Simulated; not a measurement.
The elements of this relaxed trial crystal are hidden behind letters.

```
lattice vectors (Å)
  -2.7181    2.7181    5.4482
   2.7181   -2.7181    5.4482
   2.7181    2.7181   -5.4482
fractional positions
X 0.0000 0.0000 0.0000
Z 0.5000 0.5000 0.0000
Z 0.7500 0.2500 0.5000
Z 0.2500 0.7500 0.5000
Q 0.7583 0.7583 0.0000
Q 0.2417 0.2417 0.0000
Q 0.5000 0.0000 0.5000
Q 0.0000 0.5000 0.5000
```

All numbers below come from an electronic-structure code, DFT PBE, scalar-relativistic, plane waves, PAW. Cutoff 420 eV, Γ-centred 10×10×10 mesh (8-atom cell), Gaussian smearing of 0.01 eV, no spin polarisation.

* Space group: I4/mmm (No. 139)
* Conventional cell: a = 5.436 Å, c = 10.896 Å
* Volume per atom: 20.13 Å³
* Density: 5.05 g/cm³
* Formation energy: −0.738 eV/atom
* Gap on the 10×10×10 mesh of the 8-atom cell: 0.25 eV

Energies are uncorrected and count from the elements' standard states at the same level.

Problem. X is an s-block element of period 3, Z is a d-block element of period 5 and Q is a p-block element of period 3. Which elements are they?

Solution. X = Mg, Z = Cd, Q = S, so the formula is MgCd3S4. Density times volume gives a mean mass of 5.05 × 20.13/1.6605 = 61.2 u per atom, and this set has 61.2 u. Mg is surrounded by 6 S at 2.63–2.72 Å; Cd on a site of symmetry 4/mmm has 6 S at 2.72–2.81 Å; S on a site of symmetry 4mm is surrounded by 1 Mg at 2.63 Å and 5 Cd at 2.72–2.81 Å; 2 more sites not described. Other sets within the hints have nearly the same mass, so mass alone doesn't settle it; this one was computed.

Kohn–Sham gaps at this level usually fall short of measured ones. Symmetry constrained the relaxation, so the result can be a saddle point. Another cell of MgCd3S4 relaxed alike, in P-43m, lies 112 meV/atom lower, so this cell isn't the stable form at this level.

Wall time of the runs with 8 atoms in the input, where recorded: PBE single point, 3.1 s; PBE cell relaxation (3 runs), 16 to 55 s each. They ran on one thread of AMD EPYC 9R45 (Zen 5). Launch command: `dft run input.yaml --threads 1 --pin off --max-ram 2560MiB --backend cpu --events-out ev --progress --plain --runs-dir out`. This isn't a like-for-like benchmark. The hosts were shared with other jobs. The program was a development build.
